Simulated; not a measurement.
## LaYO: relaxed-ion elastic tensor

Method: DFT PBE, scalar-relativistic, plane waves, PAW. Cutoff 420 eV, 10×10×4 k-points (Γ-centred), Fermi-Dirac smearing of 0.15 eV. No spin polarisation.

Equilibrium structure at this level:
```
CELL_PARAMETERS angstrom
3.73254 0.00000 0.00000
0.00000 3.73254 0.00000
0.00000 0.00000 9.71723
ATOMIC_POSITIONS crystal
La 0.50000 0.00000 0.62460
La 0.00000 0.50000 0.37540
Y 0.00000 0.50000 0.87512
Y 0.50000 0.00000 0.12488
O 0.00000 0.50000 0.64004
O 0.50000 0.00000 0.35996
```

It was reached by relaxing an invented guess, and it needn't be the stable form of this composition. In a metal, frequencies and elastic constants depend on the k mesh and the smearing, soft modes and shear constants most.

Problem. Give the relaxed-ion elastic constants (GPa, Voigt order xx yy zz yz xz xy, on the Cartesian axes of the cell above).

Solution.
```
113.2  45.0  43.4   0.0   0.0   0.0
 45.0 113.2  43.4   0.0   0.0   0.0
 43.4  43.4 127.0   0.0   0.0   0.0
  0.0   0.0   0.0  44.6   0.0   0.0
  0.0   0.0   0.0   0.0  44.6   0.0
  0.0   0.0   0.0   0.0   0.0  43.9
```

Problem. Is the crystal stable against homogeneous strain?

Solution. Yes: the least eigenvalue of the tensor is 43.9 GPa.

Problem. And the moduli of a polycrystal (Hill averages)?

Solution. B = 69 GPa, G = 41 GPa, E = 103 GPa, ν = 0.25.

Run time: the PBE elastic-constant run behind this (6 atoms in its input) took 14 min of wall time on one thread of Intel Xeon Platinum 8559C (Emerald Rapids), with a peak memory of 0.92 GiB. Command: `dft run input.yaml --threads 1 --pin off --max-ram 2560MiB --backend cpu --events-out ev --progress --plain --runs-dir out`. The host was shared with other jobs. The program was a development build.
